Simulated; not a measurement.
# What DFT gives for HBr

```yaml
crystal:
  lattice:
    - [-2.94066, 5.76872, 2.94869]
    - [2.94328, 0.01614, 2.91903]
    - [2.92993, 2.86425, 0.02950]
  atoms:
    - { symbol: H, position: [0.98682, 0.91572, 0.11854] }
    - { symbol: H, position: [0.51177, 0.53997, 0.93354] }
    - { symbol: Br, position: [0.21717, 0.87046, 0.42636] }
    - { symbol: Br, position: [0.76281, 0.28340, 0.53173] }
```

Single point with r2SCAN, no spin polarisation. Cutoff 500 eV, PAW datasets, 3×5×5 (shifted by 0, 0.5, 0 steps) k mesh, fermi-dirac filling (width 0.1 eV).

- Formation energy: 1.11 eV an atom against the elements' usual phases (free molecules for gases, crystals otherwise, with no correction for O₂ or N₂), so at this geometry it isn't bound against them. Relaxing would lower it.
- Stress: The pressure is -8.0 GPa (compression positive), so with the atoms held at these fractions the cell would first shrink; the forces are large, so a full relaxation may end otherwise. The principal stresses -11.2, -6.6, -6.2 GPa differ, so its shape would change too.
- Charges: Bader charges in e: H +0.23 to +0.27, Br -0.25. In the mean H gives up most and Br takes most.
- Band edges: Within 0.7 eV of the edges, the states project mainly on Br p (99 %) below the gap and on H s (57 %) and Br p (42 %) above it.
- Electronic structure: The gap on the k mesh is 0.66 eV; the mesh may miss the band edges, so the true gap of this level can be smaller.
- Contacts: H–Br at 2.28 Å: least valence density 0.25 e/Å³ and ELF 0.76 there. Both are smooth PAW fields, read partly inside the augmentation spheres.
- Forces: The largest is on H1: 1.80 eV/Å, components (-0.05, 1.76, -0.39). It makes 27° with the line to a nearest neighbour, Br3 at 2.28 Å, pointing towards it.

Origin: a strained cell with displaced atoms, so it need not be a known compound. Caveats: an odd or shifted mesh can miss the band edges, so this level's true gap may be smaller; atoms or cell far from equilibrium.

Cost: the run behind this (4 atoms in its input) took 38 s on 2 threads (processor not recorded). The program was a development build.
